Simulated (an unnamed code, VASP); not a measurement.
GaSb: VASP beside the unnamed code

```
CELL_PARAMETERS angstrom
-0.07634 3.06588 3.06588
3.06588 -0.07634 3.06588
2.98954 2.98954 0.00000
ATOMIC_POSITIONS crystal
Ga 0.99669 0.99669 0.00331
Sb 0.25331 0.25331 0.24669
```

Change from the starting cell: shear_xy strain -5.0%.

Alike in both runs: task single point; functional r2SCAN; k mesh 8 × 8 × 8; occupations fermi-dirac, width 0.02 eV; no spin polarisation.

```csv
,VASP,unnamed code
version,VASP 6.6.1,unnamed code
potentials or method,"VASP PAW PBE potentials, release 64 (Ga_d, Sb)","plane waves, PAW"
plane-wave cutoff (eV),520,500
valence electrons in the cell,18,28
```

```tsv
	VASP	unnamed code	unnamed code less VASP
pressure (GPa)	0.2	0.1	-0.11
largest component of the traceless stress (GPa)	2.19	2.19	0.000
rms of the force components (eV/Å)	0.005	0.004	-0.0010
```

Atom by atom the forces differ by 0.001 eV/Å (rms over components). The two sets of potentials don't hold the same shells in valence.

Caveats: the PAW data sets were made with another functional, which shifts forces and pressure a little (VASP). A k mesh can miss the band edges.

Cost of the runs:

- unnamed code: 3.3 s of wall time on 4 threads (processor not recorded), started by `dft run input.yaml --threads 4 --pin off --max-ram 3686MiB --backend cpu --events-out ev --progress --plain --runs-dir out`.

Each time is that of a single run on a host shared with other jobs, which can slow it. A run may also have computed things that aren't shown. The unnamed code was a development build.
